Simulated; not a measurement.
**Which arrangement of a defect in chalcopyrite ZnSnP2 is lowest?**

Calculated with an electronic-structure code (density functional theory, PAW, plane waves); no spin–orbit coupling unless a column names it. Supercell P32Zn16Sn16, charge 0, a = 11.244 Å, b = 11.244 Å, c = 11.281 Å, α = 90.00°, β = 90.00°, γ = 90.00°, the single k point (¼, ¼, ¼) without its symmetry partners. All starts hold the same atoms, so total energies compare directly. Each was relaxed with PBEsol in a fixed cell; other functionals are single points on PBEsol atoms.

Starts (places in fractions of the cell):
- start 1: Zn started on a P site and P started on a Zn site, 7.23 Å apart on the ideal sites at (0.637, 0.625, 0.625; 0.000, 0.000, 0.000)
- start 2: Zn started on a P site and P started on a Zn site, 2.36 Å apart on the ideal sites at (0.637, 0.625, 0.625; 0.750, 0.500, 0.750)
- start 3: Zn started on a P site and P started on a Zn site, 4.62 Å apart on the ideal sites at (0.637, 0.625, 0.625; 0.750, 0.000, 0.750)

Problem. Which start is likely to end lowest, and by about how much?

Solution. PBEsol: start 2, by 1.35 eV over the next; HSE06: start 2, by 1.71 eV over the next.

```csv
start,PBEsol energy above the lowest (eV),HSE06 energy above the lowest (eV),"moment (μB; PBEsol, HSE06)",nearest atoms at the end (Å)
start 1,1.51,1.93,0 (no spin),"Zn 2.44, Zn 2.48, Sn 2.55, Sn 2.57"
start 2,0.00,0.00,0 (no spin),"P 2.25, Zn 2.41, Sn 2.55, Sn 2.55"
start 3,1.35,1.71,0 (no spin),"Zn 2.44, Zn 2.46, Sn 2.56, Sn 2.59"
```

The functionals agree on the lowest. By HSE06 the Boltzmann weight of the second against the lowest is about 2e-09 at 1000 K, before site counts and vibrations. These cells hold the atoms of the perfect crystal, which lies lower still; ends that have partly healed gain by that.

Nearest atoms count from the first placed atom, else from the first vacant site. Each end is a point of small forces, not tested as a minimum, and a lower structure may exist that no start reached.

Run times: 6 timed runs behind this (inputs of 64 atoms) took 12 to 46 s of wall time each (median 28 s), on one NVIDIA GB300 GPU, with 8 threads of Arm Neoverse V2. Among them: PBEsol relaxation (2 runs), 12 s each; HSE06 single point (3 runs), 42 to 46 s each. Launch command: `dft run in.yaml --threads 8 --pin off --max-ram 118750MiB --runs-dir r --events-out ev --progress --plain --backend cuda --devices 0,`. Each time covers all that its run computed. The hosts were shared with other jobs. The program was a development build.
